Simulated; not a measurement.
Theory: DFT PBE, scalar-relativistic, plane waves, PAW. All cells share a 420 eV cutoff and Γ-centred k meshes spaced at most about 0.3 Å⁻¹ (about 0.25 or finer for metals, 2π included). No spin polarisation.

Temperature and zero-point effects are left out.

Two relaxed structures of Li3ZrN2:

A.

```
Li Zr N
1.0
     3.18136    0.00000    0.00000
    -1.59068    2.75514    0.00000
     0.00000    0.00000    9.96764
Li Zr N
3 1 2
Direct
  0.66667 0.33333 0.27582
  0.66667 0.33333 0.72418
  0.00000 0.00000 0.00000
  0.00000 0.00000 0.50000
  0.33333 0.66667 0.63030
  0.33333 0.66667 0.36970
```

B.

```
Li Zr N
1.0
     3.18232    0.00000    0.00000
     0.00000    3.18232    0.00000
     0.00000    0.00000    8.64704
Li Zr N
3 1 2
Direct
  0.00000 0.00000 0.88590
  0.00000 0.00000 0.37423
  0.50000 0.50000 0.59259
  0.50000 0.50000 0.15741
  0.00000 0.00000 0.11121
  0.50000 0.50000 0.37866
```

**Question.** Which would you expect to be lower, and how large is the difference?

**Answer.** B is lower, by 17 meV/atom. A has space group P-6m2 (No. 187), 14.6 Å³/atom and no gap on its mesh; B has space group P4mm (No. 99), 14.6 Å³/atom and no gap. Counting N atoms around Li and Zr (those within 1.25 times the shortest such distance or 1.15 times the sum of covalent radii; a plus sign parts nearer from farther groups; the shortest distance is added where it is long for a bond; a slash parts the counts of unlike sites), A has Li 3/6 from 4.1 Å, Zr 6 and B has Li 1/5, Zr 1+4. Both come from invented guesses.

For metals, differences of a few meV/atom aren't resolved. A magnetic state wasn't ruled out in cells without spin, among them P-6m2, P4mm. Cells relaxed within their symmetry can be saddle points.
